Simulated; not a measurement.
Field gradients at the nuclei in Ba2MgB6O12

The cell is a refined structure from the COD whose atoms were relaxed with PBE, the cell held.

```cif
data_Ba2MgB6O12
_symmetry_space_group_name_H-M 'R-3:H'
_symmetry_Int_Tables_number 148
_cell_length_a 7.0940
_cell_length_b 7.0940
_cell_length_c 16.7210
_cell_angle_alpha 90.000
_cell_angle_beta 90.000
_cell_angle_gamma 120.000
loop_
_atom_site_label
_atom_site_type_symbol
_atom_site_symmetry_multiplicity
_atom_site_Wyckoff_symbol
_atom_site_fract_x
_atom_site_fract_y
_atom_site_fract_z
Ba Ba 6 c 0.0000 0.0000 0.7898
Mg Mg 3 a 0.0000 0.0000 0.0000
B B 18 f 0.8312 0.0557 0.4117
O10 O 18 f 0.9005 0.5705 0.4131
O16 O 18 f 0.7838 0.8369 0.4114
```

One atom of each set is listed; the run and its k-mesh use a cell of 21 atoms with edges of 6.92, 6.92, 6.92 Å.

Computed with an electronic-structure code: DFT, r2SCAN, plane waves and PAW, scalar-relativistic, 500 eV cutoff, Γ-centred 4×4×4 k-points, Fermi–Dirac smearing 0.02 eV.

Conventions: |V_zz| ≥ |V_yy| ≥ |V_xx|, η = (V_xx − V_yy)/V_zz, C_Q = eQV_zz/h.

137Ba: I = 3/2, Q = 236.0 mb; ²⁵Mg: I = 5/2, Q = 199.4 mb; 10B: I = 3, Q = 84.59 mb; 17O: I = 5/2, Q = -25.58 mb. Quadrupole moments are those of Pyykkö's year-2017 table.

```tsv
site	atoms	first shell	V_xx, V_yy, V_zz (10²¹ V/m²)	η	C_Q (MHz)
Ba	2	9 O at 2.75–2.89 Å	-3.35, -3.35, 6.71	0.00	38.3
Mg	1	6 O at 2.14 Å	0.32, 0.32, -0.64	0.00	-3.10
B	6	3 O at 1.33–1.41 Å	-0.43, -2.13, 2.56	0.66	5.24
O10	6	1 B at 1.33 Å, 1 Mg at 2.14 Å, angle 121°; also 2 Ba at 2.75–2.88 Å	2.01, 4.40, -6.42	0.37	3.97
O16	6	2 B at 1.41 Å, angle 124°; also 1 Ba at 2.89 Å	-2.17, -5.67, 7.85	0.45	-4.85
```

An axis of threefold or higher order runs through Ba and Mg, so V_zz lies along it and η is zero. At B V_zz stands upright on the plane through its three neighbours (within 1°). At O16 V_zz runs parallel to the line that joins its two neighbours (within 1°).

The largest force is 0.4 eV/Å, so the atoms aren't at the calculated equilibrium and relaxing them would move these values. Without spin–orbit coupling (the program notes it for Ba) the gradients can shift by some per cent, and by up to a factor of two, as the program warns.

The run took 56 s of wall time (56 s of CPU time) and 1.3 GiB at its peak, on 1 thread of Arm Neoverse V2 (aarch64; 8 cores open to the job, memory cap 2.5 GiB, no GPU), a shared host with a load of 0.2 a core.
